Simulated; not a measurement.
# AlAs: a single-point run

The task is a single-point run on AlAs. The structure is shown as the input types it.

Program: an electronic-structure code. Level of theory: density functional or hybrid calculation with the settings of its input, plane waves (as first typed). These are calculated values, not measurements.

4 further runs of the same task are left out: 1 for a known fault of the program, 3 that didn't finish.

**1. Starting point**

It takes space group F-43m (No. 216, cubic). The conventional cell has a = 5.678 Å, b = 5.678 Å, c = 5.678 Å, α = 90.00°, β = 90.00°, γ = 90.00°. Around Al (site symmetry -43m) lie 4 As at 2.46 Å. As (site symmetry -43m) is surrounded by 4 Al at 2.46 Å.

Structure file:

```
Al As
1.0
     0.00000    2.83892    2.83892
     2.83892    0.00000    2.83892
     2.83892    2.83892    0.00000
Al As
1 1
Direct
  0.00000 0.00000 0.00000
  0.25000 0.25000 0.25000
```

**2. The calculation**

Input file input.yaml:

```yaml
crystal:
  lattice:
    - [0.0, 2.8389246371, 2.8389246371]
    - [2.8389246371, 0.0, 2.8389246371]
    - [2.8389246371, 2.8389246371, 0.0]
  atoms:
    - { symbol: Al, position: [0.0, 0.0, 0.0] }
    - { symbol: As, position: [0.25, 0.25, 0.25] }
kpoints:
  mp_grid: { grid: [6, 6, 6] }
hamiltonian:
  xc: r2scan
scf:
  occupations: { method: fixed }
  n_extra_bands: 4
  max_iter: 68
output:
  forces: true
  stress: true
  eigenvalues: true
basis:
  ecutrho_ratio: 1
```

The run is started by

```sh
$ dft run input.yaml --threads 4 --pin off --max-ram 3686MiB --backend cpu --events-out ev --progress --plain --runs-dir out
```

**Question.** How will this run end, and is anything wrong with its input?

The program finished normally, with warnings (cutoff below recommended). Its log warns: «basis.ecutrho_ratio = 1 (ecutrho = 500 eV) is below the records' recommended 2000 eV»

Look at the input: basis.ecutrho_ratio is 1. The grid or cutoff for the density and potential is too coarse for the wavefunction basis: a density holds Fourier components up to twice the waves' wavevector.

The test: delete basis.ecutrho_ratio (the default then holds).

Run times: of two timed runs behind this (inputs of 2 atoms), the shorter needed 2.6 s of wall time and the longer 4.9 s, on 4 threads (processor not recorded). Among them: r2SCAN single point, 4.9 s. The program was a development build.
